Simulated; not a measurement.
Computed with DFT PBE, scalar-relativistic, plane waves, PAW. Settings: cutoff 420 eV, Γ-centred meshes spaced at most about 0.3 Å⁻¹, and about 0.25 Å⁻¹ or finer for metals (2π included), Gaussian smearing. No spin polarisation.

All energies are static (0 K, no zero-point motion).

Problem. Order these relaxed structures of Na4IN by energy, lowest first, with the energy over the lowest of them.
A. Space group R-3m (No. 166), trigonal, a = 4.524 Å, c = 25.395 Å. Around Na on its first site lie 1 N at 2.33 Å, 3 I at 3.23 Å and 3 Na at 3.29 Å; around Na on its second site lie 3 N at 2.63 Å, 3 Na at 2.70 Å and 3 Na at 3.29 Å; I is surrounded by 6 Na at 3.23 Å; around N lie 2 Na at 2.33 Å and 6 Na at 2.63 Å.
B. Space group Cmmm (No. 65), orthorhombic, a = 9.449 Å, b = 9.458 Å, c = 4.051 Å. Na on a site of symmetry m2m has 1 N at 2.29 Å, 2 I at 3.17 Å and 4 Na at 3.37 Å; around Na on a site of symmetry 2mm lie 2 N at 2.47 Å, 1 Na at 2.84 Å, 1 I at 3.31 Å and 4 Na at 3.37 Å; I is surrounded by 6 Na at 3.17–3.31 Å; around N lie 2 Na at 2.29 Å and 4 Na at 2.47 Å.

Solution. A (0 meV/atom), B (53 meV/atom). Counting I or N atoms around Na (for each partner element, those within 1.25 times its shortest distance or 1.15 times the sum of covalent radii, where it is the nearest in units of that sum or under 1.3; a plus sign parts groups by distance over the sum of covalent radii; a slash parts the counts of unlike sites): A has Na 3+1/4; B has Na 3. Both come from invented guesses.

Spin–orbit coupling, which can matter for I, is left out. Cells relaxed within their symmetry can be saddle points. Some structure types and database cells were kept out of the candidates from the start, so a known form may be missing.
